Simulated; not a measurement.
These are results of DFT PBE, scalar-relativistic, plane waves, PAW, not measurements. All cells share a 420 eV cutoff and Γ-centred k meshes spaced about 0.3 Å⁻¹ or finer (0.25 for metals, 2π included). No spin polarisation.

A search over trial structures of GaOs4 gave this relaxed cell.

Space group Cmmm (No. 65). a = 4.412 Å, b = 11.924 Å, c = 2.771 Å, α = 90.00°, β = 90.00°, γ = 90.00°
| atom | site | symmetry | x | y | z |
| --- | --- | --- | --- | --- | --- |
| Ga | 2c | mmm | 0.5000 | 0.0000 | 0.5000 |
| Os | 4j | m2m | 0.5000 | 0.3847 | 0.5000 |
| Os | 4i | m2m | 0.0000 | 0.3099 | 0.0000 |

Question: Does it survive phonon and random-displacement tests?

Answer: As far as tested, yes. The phonons on a 2×2×4 q mesh of the computed 5-atom cell show no imaginary mode. (Phonon run: 8×8×12 k mesh, Gaussian smearing of 0.10 eV.) After random moves of the atoms it relaxes back. The optical modes at Γ run from 78 to 260 cm⁻¹, and the highest mode on the mesh lies at 273 cm⁻¹. Ga is surrounded by 8 Os at 2.60–2.66 Å and 2 Ga at 2.77 Å; Os on its first site has 2 Ga at 2.60 Å and 9 Os at 2.70–2.77 Å; around Os on its second site lie 10 Os at 2.63–2.77 Å and 2 Ga at 2.66 Å.

These runs have no spin–orbit coupling, which can matter for Os. Phonons of metals hang on the k mesh and the smearing.

Wall-clock times, where recorded: PBE cell relaxation (5 atoms), 2.3 min on one thread; PBE phonon run, 43 min on 3 threads. They ran on Intel Xeon at 2.7 GHz. The times give a sense of scale, and aren't a controlled comparison. The hosts were shared with other jobs. The program was a development build.
